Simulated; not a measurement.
**SrBiClO$_{2}$: reading a single point**

```
Bi O Cl Sr
1.0
     5.63570    0.00000    0.00000
     2.81785   -6.26566    0.00000
     0.00000    0.00000   -5.51688
Bi O Cl Sr
2 4 2 2
Cartesian
  2.8178 -5.2682 -4.1377
  5.6357 -0.9975 -1.3792
  1.3920 0.0000 0.0000
  4.2437 0.0000 -2.7584
  4.2437 0.0000 0.0000
  1.3920 0.0000 -2.7584
  5.6357 -3.1880 -4.1377
  2.8178 -3.0777 -1.3792
  2.8178 -1.3246 -4.1377
  5.6357 -4.9411 -1.3792
```

The numbers come from plane-wave PAW DFT: PBE, no spin polarisation, 420 eV, 5×5×5 Γ-centred k points, fermi-dirac occupations (width 0.1 eV). Nothing was relaxed.

Formation energy: -1.98 eV an atom against the elements' usual phases (free molecules for gases, crystals otherwise, with no correction for O₂ or N₂), so it is bound against them; other compounds may still compete. Relaxing would lower it.
Contacts: Bi–O at 2.20 Å: least valence density 0.60 e/Å³ and ELF 0.27 there. O–Sr at 2.39 Å: least valence density 0.32 e/Å³ and ELF 0.12 there, a closed-shell (ionic or weak) contact. Cl–Sr at 3.27 Å: least valence density 0.08 e/Å³ and ELF 0.04 there, a closed-shell (ionic or weak) contact. Both are smooth PAW fields, read partly inside the augmentation spheres.
Forces: The largest is on Sr9 (and as large on other atoms): 1.05 eV/Å, components (0.00, -1.05, 0.00). It makes 124° with the line to a nearest neighbour, O4 at 2.39 Å.
Charges: Bader charges in e: Sr +1.58, Bi +1.73, Cl -0.82, O -1.25. In the mean Bi gives up most and O takes most.
Electronic structure: The gap is 3.45 eV, indirect (the least direct gap found is 3.67 eV).
Stress: The pressure is 5.7 GPa (compression positive), so with the atoms held at these fractions the cell would first expand; the forces are large, so a full relaxation may end otherwise. The principal stresses 4.7, 5.0, 7.4 GPa differ, so its shape would change too.
Band edges: Within 0.7 eV of the edges, the states project mainly on O p (72 %) below the gap and on Bi p (50 %) and O p (17 %) above it.

Origin: a known structure type with other elements, at an estimated volume, so it need not be a known compound. Caveats: no spin-orbit coupling, which can shift this gap by tenths of an eV.

The run behind this (10 atoms in its input) took 86 s (wall time) on one thread (processor not recorded). The program was a development build.
